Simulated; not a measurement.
Input

```yaml
crystal:
  lattice:
    - [-1.6310339169, 1.5485829442, 1.2707386527]
    - [1.5485829442, -1.6310339169, 1.2707386527]
    - [3.1088620948, 3.1088620948, -1.4217477602]
  atoms:
    - { symbol: Ni, position: [0.9868390227, 0.0131609773, 1.0], spin: 0.662 }
    - { symbol: Ni, position: [0.7631609773, 0.2368390227, 0.5], spin: 0.662 }
hamiltonian:
  xc: pbe
  pseudopotentials:
    kind: paw
    paw:
      Ni: "pseudopotentials/Ni.paw"
basis:
  ecutwfc: 420
  fft_grid_basis: typed
kpoints:
  mp_grid: { grid: [17, 17, 9], shift: [0, 0, 0] }
magnetization:
  spin_polarized: true
scf:
  occupations: { method: fermi_dirac, width: 0.05 }
  lower_state_search: "off"
output:
  stress: true
  write_density: true
  write_potential: true
  elf: true
  volumetric_format: npy
```

Terminal output

```
Engine: dft, x86_64-unknown-linux-gnu
Pseudopotentials: kind: paw
Pseudopotential: Ni, paw, valence charge 18, recommended cutoff 420 eV (normal) 
Functional definition: PBE
  parameter kappa = 0.804
  parameter beta = 0.06672455060314922
  exchange = pbe_x(kappa = kappa, mu = beta*pi^2/3)
  correlation = pbe_c(beta = beta)
Crystal: 2 atoms, lattice volume = 24.750 Å³
Basis set: ecut = 420 eV, 491 PW (Γ)
Bands: 23, of which v1, the nominal top of the filled ones, is band 18 counted from 1 (17 counted from 0)
Symmetry: 4 space group operations
Space group: C2/c (ITA 15), of the structure as read, at distance tolerance 2.9e-5 Å
Magnetic group: BNS 15.85 (UNI 92), of the structure as read, at distance tolerance 2.9e-5 Å
k-points: 693 of 2601
Non-local potential: Ni, projectors of the file, l = 0: 3, l = 1: 2, l = 2: 3, l = 3: 1
PAW form: soft (Blöchl's): semilocal exchange-correlation on the pseudo side does not see the compensation charge
PAW one-centre angular grid: Ni, 590 points (default); XC on 64 Gauss nodes
Initial density: superposition of atomic densities (chi_scale 0.1, normalization cell)
Starting moments: Σ|m| = 1.324 μB on 2 of 2 sites
Initial wavefunctions: pseudopotential atomic-orbital guess
Functional: x = pbe(κ = 0.804, μ = 0.2195149727645171), c = pbe(β = 0.06672455060314922)
iter 1 solved again at ethr=1.68e-3 eV; its pass at ethr=3.10e-3 eV (dr2=6.06e-1 eV) is discarded
SCF iter   1: F=—  HF=-11679.180527 eV  |F-HF|=—  |Δ(HF+E_count)|=         —  Δρ=4.32e-2 (↑4.32e-2 ↓2.61e-2)  dr2=6.05e-1  dr2_m=3.19e-2  M=1.223 μB ∫|m|=1.277 μB  β_m=1.00  ethr=1.68e-3  ⟨swp⟩=1.0  Hψ=160892  notcnv=0
SCF iter   2: F=—  HF=-11679.140993 eV  |F-HF|=—  |Δ(HF+E_count)|=   3.95e-2  Δρ=1.65e-2 (↑1.65e-2 ↓7.06e-3)  dr2=5.23e-2  dr2_m=1.29e-2  M=1.255 μB ∫|m|=1.383 μB  β_m=1.00  ethr=1.68e-3  ⟨swp⟩=2.6  Hψ=50199  notcnv=0
SCF iter   3: F=—  HF=-11679.134016 eV  |F-HF|=—  |Δ(HF+E_count)|=   6.98e-3  Δρ=9.25e-3 (↑9.25e-3 ↓4.83e-3)  dr2=2.63e-2  dr2_m=1.89e-3  M=1.270 μB ∫|m|=1.423 μB  β_m=1.00  ethr=1.45e-4  ⟨swp⟩=2.0  Hψ=43794  notcnv=0  defer=23
SCF iter   4: F=—  HF=-11679.129622 eV  |F-HF|=—  |Δ(HF+E_count)|=   4.39e-3  Δρ=2.90e-3 (↑2.05e-3 ↓2.90e-3)  dr2=3.52e-4  dr2_m=1.04e-3  M=1.288 μB ∫|m|=1.453 μB  β_m=0.30  ethr=7.29e-5  ⟨swp⟩=2.0  Hψ=38428  notcnv=0  defer=23
Mixer restart at iter 4: flushing history
spin-set hold released at iteration 4 (site moments contracting): the magnetisation degrees of freedom join the quasi-Newton model from the next iteration; the mixer history was flushed
SCF iter   5: F=—  HF=-11679.138026 eV  |F-HF|=—  |Δ(HF+E_count)|=   8.40e-3  Δρ=3.28e-3 (↑2.21e-3 ↓3.28e-3)  dr2=1.45e-4  dr2_m=1.61e-3  M=1.299 μB ∫|m|=1.470 μB  β_m=0.58  ethr=9.78e-7  ⟨swp⟩=2.0  Hψ=57585  notcnv=0  defer=23
SCF iter   6: F=—  HF=-11679.148666 eV  |F-HF|=—  |Δ(HF+E_count)|=   1.06e-2  Δρ=3.59e-3 (↑3.59e-3 ↓7.17e-4)  dr2=1.72e-3  dr2_m=7.62e-4  M=1.327 μB ∫|m|=1.519 μB  β_m=0.65  ethr=4.02e-7  ⟨swp⟩=2.9  Hψ=74636  notcnv=0  defer=24
SCF iter   7: F=—  HF=-11679.149985 eV  |F-HF|=—  |Δ(HF+E_count)|=   1.32e-3  Δρ=5.44e-3 (↑2.16e-3 ↓5.44e-3)  dr2=8.01e-3  dr2_m=6.43e-4  M=1.343 μB ∫|m|=1.542 μB  β_m=0.50  ethr=4.02e-7  ⟨swp⟩=3.2  Hψ=74229  notcnv=0  defer=44  recentre
SCF iter   8: F=—  HF=-11679.148566 eV  |F-HF|=—  |Δ(HF+E_count)|=   1.42e-3  Δρ=1.49e-3 (↑1.49e-3 ↓2.72e-4)  dr2=4.05e-4  dr2_m=9.41e-5  M=1.336 μB ∫|m|=1.536 μB  β_m=0.55  ethr=4.02e-7  ⟨swp⟩=2.6  Hψ=70838  notcnv=0  defer=123
SCF iter   9: F=—  HF=-11679.148523 eV  |F-HF|=—  |Δ(HF+E_count)|=   4.29e-5  Δρ=3.79e-4 (↑3.79e-4 ↓1.33e-4)  dr2=3.71e-5  dr2_m=3.66e-6  M=1.339 μB ∫|m|=1.543 μB  β_m=0.68  ethr=4.02e-7  ⟨swp⟩=2.2  Hψ=50723  notcnv=0  defer=123
SCF iter  10: F=—  HF=-11679.148522 eV  |F-HF|=—  |Δ(HF+E_count)|=   1.04e-6  Δρ=2.71e-5 (↑2.71e-5 ↓2.07e-5)  dr2=1.93e-7  dr2_m=3.82e-8  M=1.339 μB ∫|m|=1.544 μB  β_m=0.74  ethr=1.03e-7  ⟨swp⟩=1.5  Hψ=37240  notcnv=0  defer=123
SCF iter  11: F=-11679.148522 eV  HF=-11679.148522 eV  |F-HF|=2.29e-9  |Δ(HF+E_count)|=   4.25e-8  Δρ=7.51e-6 (↑2.91e-6 ↓7.51e-6)  dr2=2.56e-9  dr2_m=4.39e-9  M=1.340 μB ∫|m|=1.545 μB  ethr=2.78e-10  ⟨swp⟩=8.6  Hψ=210433  notcnv=0
SCF 1 converged in 11 iterations: F = -11679.148522 eV  dr2 = 2.56e-9
SCF converged after 11 iterations
Magnetization: 1.3395 μB (18.6698 up, 17.3302 down)
Absolute magnetization: 1.5460 μB (∫|ρ↑−ρ↓|, with the PAW one-centre terms)
Spin contamination: 0.0185 ħ² per cell (⟨S²⟩ above its minimum at these occupations)
Per-site moments (μB) at R_I (Å): [(0.7151987007724252, 1.0394258572325978), (0.7151987007724251, 1.0394258572325978)]
Free energy (F): -11679.148522 eV
Harris-Foulkes:  -11679.148522 eV  (|F-HF|=2.29e-9)
Internal energy: -11679.113338 eV  (E = F + TS)
E sigma→0 (E₀):  -11679.130930 eV
Entropy (-TS):   -0.035184 eV (-17.592 meV/atom)
Fermi energy:    15.433956 eV
--- Per-component energies (eV) ---
  E_band       = -657.967472
  E_kinetic    = 560.236021
  E_local      = -7308.690972  (includes V_loc(G=0)·N_el)
  E_nonlocal   = 1274.744495
  E_hartree    = 3043.536206
  E_xc         = -167.119062
  E_vxc        = -215.320256  (∫ρ·V_xc dr)
  E_paw        = -3262.446979  (= ΣΔE_a)
  E_vpaw       = -1056.012885  (= ΣTr[D̂ρ^β])
  E_aug_tail   = 0.000972  (compensation charges beyond the density's cutoff)
  E_ewald      = -5819.374021
  E_smearing   = -0.035184  (= −TS)
  E_closure    = -0.000000  (closes the sum)
  Σ components = -11679.148522   (vs F -11679.148522, Δ=0.00e0)
--- Stress (GPa, compression-positive) ---
      -16.856673       0.204859      -1.167305
        0.204859     -16.856673      -1.167305
       -1.167325      -1.167325     -16.189093
  P = ⅓ Tr σ = -16.6341 GPa (-166.341 kbar)
--- Band table (eV; the first three rows and the last of 1386) ---
  k-point 0 ↑: bands = ["-88.0458", "-88.0270", "-48.4847", "-48.4274", "-48.4027", "-48.3575", "-48.3001", "-48.2814", "7.1755", "11.1488", "12.9439", "13.2488", "13.4952", "13.5113", "13.6014", "13.7683", "14.3914", "14.5061", "14.7804", "15.0242", "19.7887", "36.3701", "38.3282"]
  k-point 1 ↑: bands = ["-88.0452", "-88.0276", "-48.4806", "-48.4267", "-48.4036", "-48.3606", "-48.2998", "-48.2826", "7.2810", "11.0795", "12.9132", "13.2442", "13.5047", "13.5184", "13.5825", "13.7834", "14.3582", "14.5194", "14.5963", "14.7921", "20.5003", "36.4759", "36.8845"]
  k-point 2 ↑: bands = ["-88.0436", "-88.0292", "-48.4688", "-48.4248", "-48.4059", "-48.3699", "-48.2988", "-48.2857", "7.5935", "10.8225", "12.8439", "13.2422", "13.4087", "13.5297", "13.5665", "13.8004", "13.9151", "14.2792", "14.5847", "14.8095", "22.1420", "34.3238", "36.7735"]
  k-point 692 ↓: bands = ["-87.1350", "-87.1346", "-47.6520", "-47.6503", "-47.5249", "-47.5178", "-47.4806", "-47.4774", "11.7102", "11.7773", "13.0177", "13.0600", "14.7433", "14.8491", "15.2662", "15.6552", "15.6645", "15.7300", "15.9466", "16.5746", "21.8366", "22.1284", "31.6147"]
```

Command:

```sh
dft run input.yaml --threads 1 --pin off --max-ram 3584MiB --backend cpu --events-out ev --progress --plain --runs-dir out
```

On 1 thread of Intel(R) Xeon(R) Platinum 8259CL CPU @ 2.50GHz (Skylake/Cascade Lake) (shared host) this took about 93 s of wall time and 91 s of CPU time.
